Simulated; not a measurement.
Below is a relaxed structure of Sn3GeO4. The cell was found from a structure generator's guess, not taken from experiment.

All numbers below come from an electronic-structure code, DFT PBE, scalar-relativistic, plane waves, PAW. Cutoff 420 eV, Γ-centred mesh, Gaussian smearing, no spin polarisation.

```
CELL_PARAMETERS angstrom
3.94100 -3.72551 0.00000
3.94100 3.72551 0.00000
-0.08857 0.00000 5.12630
ATOMIC_POSITIONS crystal
Sn 0.99834 0.49636 0.77360
Sn 0.49636 0.99834 0.77360
Sn 0.49722 0.49722 0.24052
Ge 0.96653 0.96653 0.21304
O 0.29916 0.29916 0.96053
O 0.73686 0.73686 0.03902
O 0.21719 0.79141 0.00150
O 0.79141 0.21719 0.00150
```

Formation energies are uncorrected and refer to the elements' standard structures at the same level (O₂ as a molecule). The references include grey tin.

(1) Find its symmetry and describe it.

(2) How far does it lie from the elements in energy?

(3) Is it a metal?

Results:

(1) Cm (No. 8). Conventional cell: a = 7.882 Å, b = 7.451 Å, c = 5.127 Å, β = 91.0°. Sn on a site of symmetry 1 has 1 O at 2.12 Å and 3 O at 2.28–2.34 Å; Sn on a site of symmetry m is surrounded by 2 O at 2.10–2.17 Å and 2 O at 2.47 Å; Ge is surrounded by 3 O at 1.95–2.00 Å; around O on a site of symmetry m lie 3 Sn at 2.10–2.12 Å; 2 more sites not described.

(2) −1.212 eV/atom. Whether it is stable depends on the other phases of the system, which aren't compared here.

(3) No, the gap on the 8×8×8 mesh is 0.56 eV.

The last run used an 8×8×8 mesh for its 8-atom cell and Gaussian smearing of 0.02 eV. Weakly bound directions are ill-defined at this level, which has no dispersion term. Kohn–Sham gaps at this level usually fall short of measured ones. This cell was reached by moving the atoms of another relaxed cell at random and relaxing again, last within the group found; it had no such test of its own.

Wall-clock times with 8 atoms in the input, where recorded: PBE single point, 16 s; PBE cell relaxation (2 runs), 71 s to 9.8 min each. They ran on one thread of Arm Neoverse V2. Launch command: `dft run input.yaml --threads 1 --pin off --max-ram 2560MiB --backend cpu --events-out ev --progress --plain --runs-dir out`. This isn't a like-for-like benchmark. The hosts were shared, and the program was a development build.
